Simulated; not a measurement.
## LuAs in the WC-type structure, explained

Method: r²SCAN, scalar-relativistic; no spin polarisation; PAW, 500 eV, 10×10×10 k-mesh, Gaussian smearing of 0.05 eV. The datasets are the program's generated set soft_2.

This is a trial structure: such lanthanide and actinide compounds mostly take the rock-salt structure.

The relaxed structure (symmetry read at 0.01 Å). The structure is hexagonal, space group P-6m2 (No. 187). The conventional cell has a = 3.913 Å, b = 3.913 Å, c = 3.579 Å, α = 90.00°, β = 90.00°, γ = 120.00°. Around Lu (site symmetry -6m2) lie 6 As at 2.88 Å. Around As (site symmetry -6m2) lie 6 Lu at 2.88 Å. (Shells end 15 % past the nearest neighbour.)

Results at this level of theory:

- Volume: 23.73 Å³/atom
- Band gap: zero (semimetal)
- Density of states at the Fermi level: about 0.01 states/(eV·atom) (so small a value isn't resolved on this mesh)
- Bader charges: Lu 1.74; As -1.74 e
- f electrons (orthogonalised atomic orbitals): Lu 13.99
- Bulk modulus (Birch–Murnaghan): 80 GPa
- Pressure derivative B0′: 3.9

Formal charges Lu³⁺, As³⁻ balance and leave closed shells on every ion, yet the run finds no gap: the anions' valence bands overlap the cations' empty bands by 0.1 eV on the mesh. Semilocal functionals make gaps too small, by up to about 1 eV in such compounds, so the real crystal may have a narrow gap or be a semimetal.

How ionic is it?

Bader charges against formal ones: Lu +1.74 (+3), As −1.74 (−3). The cations give up 58 % of the formal charge; Bader charges stay under formal ones because the anions' density reaches into the cations' basins, the more so the higher the formal charge and the softer the anion.

How stiff is it, in energy terms?

B0·V0 = 80.3 GPa × 23.72 Å³ = 11.90 eV/atom sets the scale: near the minimum ΔE ≈ ½ B0 V0 x², with x = V/V0 − 1, and a pressure of 0.8 GPa squeezes the volume by about 1 %. At the ends of the curve: x = −4.0 % predicts 9.4 meV/atom and the run gives 10.0; x = +7.0 % predicts 29.4 meV/atom and the run gives 26.4. The lopsidedness is anharmonic: atoms resist being pushed together more than being pulled apart.

No spin–orbit coupling, a notable omission for heavy elements.

Wall time of the runs with 2 atoms in the input, where recorded: r2SCAN fixed-volume relaxation (5 runs), 48 to 64 s each; r2SCAN single point, 56 s. They ran on 2 threads of Arm Neoverse V2. Launch command: `dft run input.yaml --threads 2 --pin off --max-ram 2662MiB --backend cpu --events-out ev --progress --plain --runs-dir out`. The times give a sense of scale, and aren't a controlled comparison. The hosts were shared with other jobs. The program was a development build.
